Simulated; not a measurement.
# Structure search for Sc3AlP

These are results of DFT PBE, scalar-relativistic, plane waves, PAW, not measurements. Settings: cutoff 420 eV, Γ-centred meshes spaced at most about 0.3 Å⁻¹, and about 0.25 Å⁻¹ or finer for metals (2π included), Gaussian smearing. No spin polarisation.

The zero of energy is the elements' standard structures at the same level; no fitted shifts are applied. The references include black phosphorus.

These are static total energies at zero pressure. Larger cells and other orderings weren't all tried, so the list isn't exhaustive. The reference form of P is held partly by dispersion forces, which this level lacks.

Invented guesses were relaxed alike, and ends that match in structure were merged. ΔE counts from the first row. Coordination counts Al or Sc atoms around P (for each partner element, those within 1.25 times its shortest distance or 1.15 times the sum of covalent radii, where it is the nearest in units of that sum or under 1.3; the shortest distance is added where it is long for a bond). The ends were matched against large subsets of the Crystallography Open Database and the Materials Project, so a missing match doesn't prove that a structure is unreported.

```tsv
#	reached from	type and space group	atoms	Å³/atom	coordination	ΔE (meV/atom)	gap on mesh (eV)	in databases
1	MgNi3B type (Pm-3m)	antiperovskite, Pm-3m (No. 221)	5	22.9	P 6	0	0.00	no match
2	GaFe3As type (P-6m2)	P-6m2 (No. 187)	5	21.9	P 8	274	0.00	no match
3	KTaO3 type (Pm-3m)	antiperovskite, Pm-3m (No. 221)	5	25.1	P 12 from 3.5 Å	882	0.00	no match
```

The lowest: Space group Pm-3m (No. 221), cubic, a = 4.859 Å. Around Sc lie 2 P at 2.43 Å, 4 Al at 3.44 Å and 8 Sc at 3.44 Å; around Al lie 12 Sc at 3.44 Å; P is surrounded by 6 Sc at 2.43 Å. Its energy over the elements is −0.62 eV/atom. Whether it is stable depends on the other phases of the system, which aren't compared here. An observed structure of this formula, if there is one, may be missing.

```xyz
5
Lattice="4.8591 0.0000 0.0000 0.0000 4.8591 0.0000 0.0000 0.0000 4.8591" Properties=species:S:1:pos:R:3 pbc="T T T"
Sc    2.4296    0.0000    0.0000
Sc    0.0000    2.4296    0.0000
Sc    0.0000    0.0000    2.4296
Al    2.4296    2.4296    2.4296
P     0.0000    0.0000    0.0000
```

The second: Space group P-6m2 (No. 187), hexagonal, a = 4.524 Å, c = 6.164 Å. Sc on a site of symmetry 3m has 1 Sc at 2.87 Å, 3 P at 2.98 Å, 3 Al at 3.09 Å, 3 Sc at 3.09 Å and 1 Sc at 3.30 Å; Sc on a site of symmetry -6m2 is surrounded by 3 Al at 2.61 Å, 2 P at 3.08 Å and 6 Sc at 3.09 Å; around Al lie 3 Sc at 2.61 Å and 6 Sc at 3.09 Å; P has 8 Sc at 2.98–3.08 Å. Counting Al or Sc atoms around P, the first has P 6 and the second has P 8. Shaken at random and relaxed again, row 1 came back. Cells without such a test can be saddle points.

```
CELL_PARAMETERS angstrom
4.52405 0.00000 0.00000
-2.26203 3.91794 0.00000
0.00000 0.00000 6.16444
ATOMIC_POSITIONS crystal
Sc 0.33333 0.66667 0.26739
Sc 0.33333 0.66667 0.73261
Sc 0.66667 0.33333 0.00000
Al 0.00000 0.00000 0.00000
P 0.66667 0.33333 0.50000
```

Some candidate types were left out of the draw beforehand, so a known form may be missing.
